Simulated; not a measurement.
# AcSe (rocksalt structure)

Method: PBE, scalar-relativistic; no spin polarisation; PAW, 600 eV, 10×10×10 k-mesh, Gaussian smearing of 0.05 eV. The datasets are the program's generated set soft_2.

```yaml
crystal:
  lattice:
    - [0.00000, 3.15713, 3.15713]
    - [3.15713, 0.00000, 3.15713]
    - [3.15713, 3.15713, 0.00000]
  atoms:
    - { symbol: Ac, position: [0.50000, 0.50000, 0.50000] }
    - { symbol: Se, position: [0.00000, 0.00000, 0.00000] }
```

The cell came from substitution into a structure type; whether the compound takes it is for experiment to say.

The geometry was relaxed with PBE and stays fixed; the gap of the first row includes a band path, the others are on their meshes. A negative pressure means that the level wants a smaller cell.

```csv
level,k-mesh,gap (eV),P (GPa),f electrons (Löwdin),rough cost (core-min)
PBE,10×10×10,metal,0.0,0.47,–
LDA,10×10×10,metal,-4.0,0.47,0.24
PBEsol,10×10×10,metal,-2.6,0.47,0.26
r²SCAN,10×10×10,metal,0.1,0.46,0.5
```

What do the gap and the pressure become under PBE with spin–orbit coupling (10×10×10)?

Gap zero (metallic), pressure -0.1 GPa; cost about 80 core-seconds.

**Why the levels differ.**

To first order a pressure P at this geometry moves the equilibrium volume by ΔV/V ≈ P/B0, with B0 = 63 GPa from PBE's equation of state: PBEsol −2.65/62.6 = −4.2 %, about 30.1 Å³/atom; LDA −4.00/62.6 = −6.4 %, about 29.5 Å³/atom (from 31.47). These are estimates, not relaxations, and those over 6 % overshoot where the cell shrinks, since it stiffens.

The pressures rise from LDA over PBEsol to PBE. The gradient terms favour an uneven density and so weaken the binding; PBEsol's are smaller than PBE's, and LDA has none.

The cell is a metal with an odd number of electrons, and spin polarisation wasn't tried.

Pressures are a third of the stress tensor's trace; costs are rough, on shared cores.

Hardware used for the timed runs behind this: 2 threads of Intel Xeon 6975P-C (Granite Rapids). The hosts were shared, and the program was a development build.
